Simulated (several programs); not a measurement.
# CdClI (Janus 2H monolayer) from semi-empirical methods to plane-wave DFT

CdClI (Janus 2H monolayer), relaxed with r2SCAN in the unnamed code, was computed with several methods. In-plane lattice: a = 3.961 Å, b = 3.961 Å, γ = 120.0°; thickness between the outer nuclei 3.47 Å. Cd is surrounded by 3 Cl at 2.75 Å and 3 I at 3.01 Å; Cl is surrounded by 3 Cd at 2.75 Å; I is surrounded by 3 Cd at 3.01 Å. Note: simulated data, non-magnetic, for a generated structure that need not be the stable one.

```
Cd Cl I
1.0
     3.96060    0.00000    0.00000
    -1.98030    3.42998    0.00000
     0.00000    0.00000   30.52741
Cd Cl I
1 1 1
Direct
  0.33333 0.66667 0.29954
  0.66667 0.33333 0.34934
  0.66667 0.33333 0.23557
```
Two periodic directions, a and b.

Gaps and times are for a single point on this cell. Times are rough, from shared hosts (Arm Neoverse V1), and each method has its own mesh and cell size. PM6 (MOPAC), PM7 (MOPAC), GFN1-xTB (tblite), GFN2-xTB (tblite) treat a cluster of cells at its zone centre, which samples few k points: where these miss a band edge, the gap comes out too large for that reason alone. Gaps from k meshes are read at a limited set of points (mesh, symmetry points, PBE's band edges), so each method's own least gap may be somewhat smaller. xTB and the PM methods were fitted mostly to molecules, and can miss a solid's gap by electronvolts. Minimal bases can be far off for gaps. Times of the plane-wave rungs are withheld (a dash), since they come from other jobs, hosts and meshes; the meshes of hybrids and Hartree-Fock don't converge their gaps to the digits shown. GLLB-SC's gap includes the derivative discontinuity. d marks a direct gap, i an indirect one (no mark: not told apart).

```
                          method              kind  gap (eV)  atoms computed  processor time
                     PM6 (MOPAC)    semi-empirical      3.57         cluster               –
               GFN1-xTB (tblite)     tight binding      2.48         cluster               –
               GFN2-xTB (tblite)     tight binding      3.60         cluster               –
                     PM7 (MOPAC)    semi-empirical      6.17         cluster               –
          PBE/single zeta (GPAW)       small basis    1.67 d               3               –
light PBE (260 eV, its own mesh)  light plane-wave    1.58 d               3           6.2 s
                             PBE         semilocal    1.59 d               3               –
                             LDA         semilocal    1.38 d               3               –
                  GLLB-SC (GPAW)   model potential      2.76               3               –
                          r2SCAN         semilocal    2.01 d               3               –
                         PBE+SOC         semilocal    1.25 d               3               –
                           HSE06            hybrid    2.51 d               3               –
                            PBE0            hybrid    3.19 d               3               –
                    Hartree-Fock    exact exchange    8.37 d               3               –
                         r2SCAN0            hybrid    3.46 d               3               –
```

Against HSE06 (2.51 eV) the nearest gap at the points sampled is that of GFN1-xTB (tblite) (-0.03 eV) and the farthest that of Hartree-Fock (+5.86 eV). HSE06 is only a yardstick of convenience, and nearness to it can be luck.

Only the rows marked +SOC include spin-orbit coupling.
